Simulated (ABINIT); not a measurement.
Crystal: PtS.

```
Pt S
1.0
     3.52876    0.00000    0.00000
    -1.76438    3.05600    0.00000
     0.00000    0.00000    3.44390
Pt S
1 1
Direct
  0.00000 0.00000 0.00000
  0.66667 0.33333 0.50000
```

The cell comes from a database or a generator and needn't be the stable form of this composition.

| Quantity | Value |
| --- | --- |
| Program | ABINIT 10.8.3 (patched build) |
| Task | single point |
| Functional | PBE |
| Potentials or basis | JTH PAW PBE v2.0 |
| Cutoff | 544 eV |
| k mesh | 9 × 9 × 8 |
| Occupations | fermi-dirac, width 0.05 eV |
| Spin | no spin polarisation |

On this cell: pressure -11.8 GPa; largest force under 0.003 eV/Å; band gap on the k mesh none (metal or under the smearing width).

The same run follows on a disturbed copy (atoms moved at random, drawn with an rms of 0.05 Å):

```
CELL_PARAMETERS angstrom
3.52876 0.00000 0.00000
-1.76438 3.05600 0.00000
0.00000 0.00000 3.44390
ATOMIC_POSITIONS crystal
Pt 0.00954 0.00370 0.98464
S 0.64947 0.32891 0.50612
```

Q: What changes?

A: The energy (extrapolated to zero smearing) moves by -12.4 meV/atom; pressure -11.5 GPa; largest force 0.397 eV/Å; band gap on the k mesh none (metal or under the smearing width).

Forces in eV/Å, atoms in the order of the input:
```
Pt   0.320  0.119 -0.202
S   -0.320 -0.119  0.202
```

Stress tensor (GPa, compression positive):
```
-10.27  -1.48  -0.38
 -1.48  -9.59  -0.17
 -0.38  -0.17 -14.72
```

The energy falls, though the first cell shows no forces: that form is unstable against this distortion, unless noise or another electronic state is at work.

Of two timed runs behind this (PBE single point; inputs of 2 atoms), the shorter took 30 s of wall time and the longer 2.4 min, on one thread of Arm Neoverse V2. Launch command: `abinit run.abi > log 2>&1`. The hosts were shared with other jobs.
